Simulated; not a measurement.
**Structure optimisation: gold, bcc**

The calculation used an electronic-structure code, DFT, revPBE, plane waves (420 eV) with PAW, scalar-relativistic. The PAW files were generated under PBE, with cores re-solved for the functional.

k-point mesh 14×14×14, Fermi-Dirac smearing 0.1 eV, no spin polarisation. Cell and atoms relax.

Starting structure:

```xyz
1
Lattice="-1.6185 1.6185 1.6185 1.6185 -1.6185 1.6185 1.6185 1.6185 -1.6185" Properties=species:S:1:pos:R:3 pbc="T T T"
Au    0.0000    0.0000    0.0000
```

**Question.** The pressure at the start is 12.7 GPa. By how much does the volume change?

**Answer.** From 16.96 to 18.40 Å³ per atom, 8.5 %. The final cell has a = 3.326 Å.

**Question.** How much energy does the relaxation gain?

**Answer.** 51.8 meV per atom.

Path of the relaxation (the plane waves are chosen anew near the end, which can shift the energy a little):

| step | E − E(final) (meV/atom) | V (Å³/atom) | P (GPa) | max force (eV/Å) |
| --- | --- | --- | --- | --- |
| 0 | 51.82 | 16.957 | 12.75 | 0.000 |
| 1 | 25.24 | 19.560 | -6.22 | 0.000 |
| 2 | 1.58 | 18.623 | -1.46 | 0.000 |
| 3 | 0.44 | 18.397 | -0.02 | 0.000 |
| 4 | 0.00 | 18.397 | -0.04 | 0.000 |

The revPBE relaxation behind this took 3.6 s of wall time on 2 threads of Arm Neoverse V1. The host was shared, and the program was a development build.
